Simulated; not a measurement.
# GdP: relaxation of cell and atoms

Computed with an electronic-structure code, DFT, PBE, PAW with the program's default frozen-core files, scalar-relativistic.

Command: `dft run input.yaml --threads 1 --pin off --max-ram 3072MiB --backend cpu --events-out ev --progress --plain --runs-dir out` The run took about 41 s on 1 thread of a shared machine.

```yaml
crystal:
  lattice:
    - [0.0, 2.7130025345, 2.7130025345]
    - [2.7130025345, 0.0, 2.7130025345]
    - [2.7130025345, 2.7130025345, 0.0]
  atoms:
    - { symbol: Gd, position: [0.0, 0.0, 0.0], spin: 7.0 }
    - { symbol: P, position: [0.5, 0.5, 0.5] }
magnetization:
  spin_polarized: true
kpoints:
  mp_grid: { grid: [13, 13, 13] }
scf:
  occupations: { method: fermi_dirac, width: 0.08 }
hamiltonian:
  xc: pbe
  pseudopotentials: { kind: paw }
output:
  forces: true
  stress: true
relax:
  f_tol: 0.005
  max_steps: 80
  cell: {}
```

Semilocal functionals without a Hubbard term describe localised f shells poorly; where the shell is localised, the real material differs.

Spin–orbit coupling is left out, though it moves levels of the heavy atoms by tenths of an eV or more.

The run is spin-polarised from parallel moments and ends with 6.99 μB in the cell; other orders may lie lower.

The cell is built from the rocksalt type as a first guess.

The cutoff is 420 eV; energies and pressures of the walk include the program's estimate of the Pulay term.

Each frame lists the cell vectors (Å), then Cartesian positions (Å); symmetry keeps all forces zero. Free energies count from the first step, -10090.8075 eV.

The walk took 7 evaluations in all; steps that aren't listed are left out.

Step 1: E = 0.0 meV, P = 17.73 GPa

```
cell 0.0000 2.7130 2.7130 2.7130 0.0000 2.7130 2.7130 2.7130 0.0000
Gd    0.0000    0.0000    0.0000
P     2.7130    2.7130    2.7130
```

Step 2: E = -341.5 meV, P = 1.41 GPa

```
cell 0.0000 2.8485 2.8485 2.8485 0.0000 2.8485 2.8485 2.8485 0.0000
Gd    0.0000    0.0000    0.0000
P     2.8485    2.8485    2.8485
```

Step 3: E = -344.7 meV, P = 0.24 GPa

```
cell 0.0000 2.8615 2.8615 2.8615 0.0000 2.8615 2.8615 2.8615 0.0000
Gd    0.0000    0.0000    0.0000
P     2.8615    2.8615    2.8615
```

Problem. How does the relaxation end?

Solution. It converges, with a = 5.733 Å, b = 5.733 Å, c = 5.733 Å, α = 90.00°, β = 90.00°, γ = 90.00° (conventional cell, space group Fm-3m). The last solve (on a basis chosen afresh for the final cell, so its energy is not quite comparable) gives E = -348.7 meV, P = 0.01 GPa:
```
cell 0.0000 2.8663 2.8663 2.8663 0.0000 2.8663 2.8663 2.8663 0.0000
Gd    0.0000    0.0000    0.0000
P     2.8663    2.8663    2.8663
```
